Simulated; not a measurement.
Input

```yaml
crystal:
  lattice:
    - [14.0, 0.0, 0.0]
    - [0.0, 14.4, 0.0]
    - [0.0, 0.0, 14.8]
  atoms:
    - { symbol: Au, position: [0.5, 0.5, 0.5], spin: 1.0 }
  symmetry: { detect: false, time_reversal: true }
hamiltonian:
  xc: blyp
  pseudopotentials:
    kind: paw
    paw:
      Au: "pseudopotentials/Au.paw"
basis:
  ecutwfc: 420
  fft_grid_basis: typed
kpoints:
  mp_grid: { grid: [1, 1, 1], shift: [0, 0, 0] }
magnetization:
  spin_polarized: true
scf:
  occupations: { method: fermi_dirac, width: 0.01 }
```

and its output:

```
Engine: dft, aarch64-unknown-linux-gnu
Pseudopotentials: kind: paw
Pseudopotential: Au, paw, valence charge 19, recommended cutoff 420 eV (normal) 
Functional definition: BLYP
  parameter beta = 0.0042
  parameter a = 0.04918
  parameter b = 0.132
  parameter c = 0.2533
  parameter d = 0.349
  exchange = b88_x(beta = beta)
  correlation = lyp_c(a = a, b = b, c = c, d = d)
Crystal: 1 atoms, lattice volume = 2983.680 Å³
Basis set: ecut = 420 eV, 58327 PW (Γ), exchange–correlation on 192×200×200 points (8 copies of the dense FFT grid, shifted against one another)
Bands: 14, of which v1, the nominal top of the filled ones, is band 10 counted from 1 (9 counted from 0)
Symmetry: 1 space group operations
k-points: 1
Non-local potential: Au, projectors of the file, l = 0: 3, l = 1: 2, l = 2: 2, l = 3: 1
PAW form: soft (Blöchl's): semilocal exchange-correlation on the pseudo side does not see the compensation charge
PAW frozen core: Au, regenerated for the run's functional, and the local potential with it (the file was generated under x = pbe(κ = 0.804, μ = 0.2195149727645171), c = pbe(β = 0.06672455060314922))
PAW one-centre angular grid: Au, 590 points (default); XC on 64 Gauss nodes
Initial density: superposition of atomic densities (neutral atoms: chi_scale 0, normalization atom)
Starting moments: Σ|m| = 1 μB on 1 of 1 site
Initial wavefunctions: pseudopotential atomic-orbital guess
Functional: x = b88, c = lyp
iter 1 solved again at ethr=9.93e-5 eV; its pass at ethr=3.10e-3 eV (dr2=1.89e-2 eV) is discarded
SCF iter   1: F=—  HF=-13173.541212 eV  |F-HF|=—  |Δ(HF+E_count)|=         —  Δρ=4.24e-3 (↑4.24e-3 ↓3.57e-3)  dr2=2.02e-2  dr2_m=4.16e-1  M=1.000 μB ∫|m|=1.000 μB  β_m=0.30  ethr=9.93e-5  ⟨swp⟩=2.0  Hψ=234  notcnv=0
spin=Collinear: Resta preconditioning applied to the charge; magnetization (m = ρ↑ − ρ↓) channel mixes plain (no charge-response kernel on spin).
SCF iter   2: F=—  HF=-13173.611732 eV  |F-HF|=—  |Δ(HF+E_count)|=   7.05e-2  Δρ=2.93e-3 (↑2.93e-3 ↓2.83e-3)  dr2=1.12e-3  dr2_m=2.27e-1  M=1.000 μB ∫|m|=1.000 μB  β_m=0.30  ethr=9.93e-5  ⟨swp⟩=2.5  Hψ=44  notcnv=0
spin-set hold released at iteration 2 (site moments show no strong build): the magnetisation degrees of freedom join the quasi-Newton model from the next iteration; the mixer history was kept
SCF iter   3: F=—  HF=-13173.653304 eV  |F-HF|=—  |Δ(HF+E_count)|=   4.16e-2  Δρ=2.13e-3 (↑2.11e-3 ↓2.13e-3)  dr2=1.10e-4  dr2_m=1.23e-1  M=1.000 μB ∫|m|=1.006 μB  β_m=0.06  ethr=5.88e-6  ⟨swp⟩=3.5  Hψ=65  notcnv=0
SCF iter   4: F=—  HF=-13173.669943 eV  |F-HF|=—  |Δ(HF+E_count)|=   1.66e-2  Δρ=1.74e-3 (↑1.74e-3 ↓1.72e-3)  dr2=8.01e-5  dr2_m=8.20e-2  M=1.000 μB ∫|m|=1.012 μB  β_m=0.31  ethr=5.78e-7  ⟨swp⟩=2.5  Hψ=64  notcnv=0
SCF iter   5: F=—  HF=-13173.700949 eV  |F-HF|=—  |Δ(HF+E_count)|=   3.10e-2  Δρ=5.51e-4 (↑5.51e-4 ↓4.49e-4)  dr2=1.01e-3  dr2_m=6.36e-3  M=1.000 μB ∫|m|=1.036 μB  β_m=0.71  ethr=4.22e-7  ⟨swp⟩=4.5  Hψ=83  notcnv=0
SCF iter   6: F=-13173.702800 eV  HF=-13173.703008 eV  |F-HF|=2.08e-4  |Δ(HF+E_count)|=   2.06e-3  Δρ=3.87e-4 (↑3.87e-4 ↓2.94e-4)  dr2=1.21e-3  dr2_m=2.95e-3  M=1.000 μB ∫|m|=1.043 μB  β_m=0.80  ethr=4.22e-7  ⟨swp⟩=4.0  Hψ=84  notcnv=0
SCF iter   7: F=-13173.702719 eV  HF=-13173.703376 eV  |F-HF|=6.57e-4  |Δ(HF+E_count)|=   3.68e-4  Δρ=3.44e-4 (↑3.44e-4 ↓2.19e-4)  dr2=1.42e-3  dr2_m=1.94e-3  M=1.000 μB ∫|m|=1.045 μB  β_m=0.73  ethr=4.22e-7  ⟨swp⟩=3.0  Hψ=40  notcnv=0
SCF iter   8: F=-13173.702992 eV  HF=-13173.703315 eV  |F-HF|=3.23e-4  |Δ(HF+E_count)|=   6.03e-5  Δρ=2.80e-4 (↑2.80e-4 ↓1.89e-4)  dr2=8.29e-4  dr2_m=1.35e-3  M=1.000 μB ∫|m|=1.046 μB  β_m=0.86  ethr=4.22e-7  ⟨swp⟩=2.0  Hψ=44  notcnv=0
SCF iter   9: F=-13173.703304 eV  HF=-13173.703136 eV  |F-HF|=1.68e-4  |Δ(HF+E_count)|=   1.79e-4  Δρ=2.07e-4 (↑2.07e-4 ↓1.98e-4)  dr2=9.13e-5  dr2_m=1.04e-3  M=1.000 μB ∫|m|=1.046 μB  β_m=0.29  ethr=4.22e-7  ⟨swp⟩=2.5  Hψ=61  notcnv=0
SCF iter  10: F=-13173.703279 eV  HF=-13173.702099 eV  |F-HF|=1.18e-3  |Δ(HF+E_count)|=   1.04e-3  Δρ=8.32e-5 (↑8.32e-5 ↓6.98e-5)  dr2=1.22e-4  dr2_m=1.17e-4  M=1.000 μB ∫|m|=1.048 μB  β_m=0.46  ethr=4.22e-7  ⟨swp⟩=5.0  Hψ=77  notcnv=0
SCF iter  11: F=-13173.703340 eV  HF=-13173.702998 eV  |F-HF|=3.42e-4  |Δ(HF+E_count)|=   8.98e-4  Δρ=1.86e-5 (↑1.57e-5 ↓1.86e-5)  dr2=8.05e-6  dr2_m=2.24e-7  M=1.000 μB ∫|m|=1.049 μB  β_m=0.70  ethr=4.22e-7  ⟨swp⟩=5.0  Hψ=69  notcnv=0
SCF iter  12: F=-13173.703348 eV  HF=-13173.703349 eV  |F-HF|=3.93e-7  |Δ(HF+E_count)|=   3.51e-4  Δρ=1.53e-6 (↑1.53e-6 ↓1.42e-6)  dr2=4.30e-7  dr2_m=8.72e-9  M=1.000 μB ∫|m|=1.049 μB  β_m=0.60  ethr=4.24e-8  ⟨swp⟩=3.5  Hψ=61  notcnv=0
SCF iter  13: F=-13173.703348 eV  HF=-13173.703348 eV  |F-HF|=5.39e-9  |Δ(HF+E_count)|=   1.94e-7  Δρ=5.83e-7 (↑4.52e-7 ↓5.83e-7)  dr2=2.36e-8  dr2_m=3.44e-9  M=1.000 μB ∫|m|=1.049 μB  β_m=0.56  ethr=5.26e-10  ⟨swp⟩=1.0  Hψ=83  notcnv=0
SCF iter  14: F=-13173.703348 eV  HF=-13173.703348 eV  |F-HF|=1.12e-8  |Δ(HF+E_count)|=   5.53e-9  Δρ=2.60e-7 (↑1.50e-7 ↓2.60e-7)  dr2=7.92e-10  dr2_m=7.89e-10  M=1.000 μB ∫|m|=1.049 μB  β_m=0.77  ethr=1.24e-10  ⟨swp⟩=2.0  Hψ=53  notcnv=0
iter 15 did not close the SCF: its close was put off for the exchange–correlation potential of the local minority spin (scf_convergence_deferred on its scf_iter line)
SCF iter  15: F=-13173.703348 eV  HF=-13173.703348 eV  |F-HF|=8.55e-11  |Δ(HF+E_count)|=   1.13e-8  Δρ=5.33e-8 (↑5.33e-8 ↓3.74e-8)  dr2=4.20e-10  dr2_m=1.13e-11  M=1.000 μB ∫|m|=1.049 μB  β_m=0.60  ethr=4.17e-12  ⟨swp⟩=3.0  Hψ=66  notcnv=0
iter 16 met the thresholds in force, and the SCF goes on: an eigenvalue changes by 1.94 meV, over its tolerance of 1.00 meV (output.eigenvalues, Limitations)
SCF iter  16: F=-13173.703348 eV  HF=-13173.703348 eV  |F-HF|=2.18e-11  |Δ(HF+E_count)|=  2.46e-10  Δρ=1.27e-8 (↑1.27e-8 ↓1.12e-8)  dr2=5.60e-12  dr2_m=1.65e-12  M=1.000 μB ∫|m|=1.049 μB  β_m=0.80  ethr=2.21e-12  ⟨swp⟩=1.0  Hψ=75  notcnv=0
SCF iter  17: F=-13173.703348 eV  HF=-13173.703348 eV  |F-HF|=1.09e-11  |Δ(HF+E_count)|=  1.64e-11  Δρ=3.50e-9 (↑3.50e-9 ↓3.40e-9)  dr2=6.19e-13  dr2_m=1.90e-13  M=1.000 μB ∫|m|=1.049 μB  ethr=1.00e-12  ⟨swp⟩=1.0  Hψ=64  notcnv=0
SCF 1 converged in 17 iterations: F = -13173.703348 eV  dr2 = 6.19e-13
iteration 17: the least curvature of the free energy that was read at this close is 0.767 (0.920 in the run's own bands): not negative
at 4 of the mixer's solves, the last at iteration 8, it left a direction of its history that read negative out of its fit and stepped the other way along it
SCF converged after 17 iterations
an eigenvalue changed by more than its tolerance at an iteration that met the thresholds in force, so the SCF went on 1 time: the last check found none over its tolerance
Magnetization: 1.0000 μB (10.0000 up, 9.0000 down)
Absolute magnetization: 1.0405 μB (∫|ρ↑−ρ↓|, with the PAW one-centre terms)
Spin contamination: 0.0006 ħ² per cell (⟨S²⟩ above its minimum at these occupations)
Per-site moments (μB) at R_I (Å): [(0.9999916583243664, 5.775)]
Free energy (F): -13173.703348 eV
Harris-Foulkes:  -13173.703348 eV  (|F-HF|=1.09e-11)
Internal energy: -13173.703348 eV  (E = F + TS)
E sigma→0 (E₀):  -13173.703348 eV
Fermi energy:    -5.590022 eV
--- Per-component energies (eV) ---
  E_band       = -644.502270
  E_kinetic    = 607.023963
  E_local      = -6067.806594  (includes V_loc(G=0)·N_el)
  E_nonlocal   = 74.027887
  E_hartree    = 2685.696858
  E_xc         = -222.100302
  E_vxc        = -266.468720  (∫ρ·V_xc dr)
  E_paw        = -9738.839233  (= ΣΔE_a)
  E_vpaw       = -362.673824  (= ΣTr[D̂ρ^β])
  E_aug_tail   = 0.001334  (compensation charges beyond the density's cutoff)
  E_ewald      = -511.849552
  E_core_change = 0.142292  (= ΣΔE_core)
  E_smearing   = -0.000000  (= −TS)
  E_closure    = 0.000000  (closes the sum)
  Σ components = -13173.703348   (vs F -13173.703348, Δ=0.00e0)
--- Band table (eV) ---
  k-point 0 ↑: bands = ["-108.0244", "-59.4674", "-59.4674", "-59.4674", "-6.7099", "-6.7099", "-6.7099", "-6.7099", "-6.7099", "-5.8528", "-0.7689", "-0.7676", "-0.7660", "0.0251"]
  k-point 0 ↓: bands = ["-108.0003", "-59.4361", "-59.4361", "-59.4361", "-6.4729", "-6.4729", "-6.4729", "-6.4729", "-6.4729", "-5.3273", "-0.4762", "-0.4741", "-0.4716", "0.0704"]
```

Time and hardware: the run behind this took 48 s on 2 threads (processor not recorded). The program was a development build.
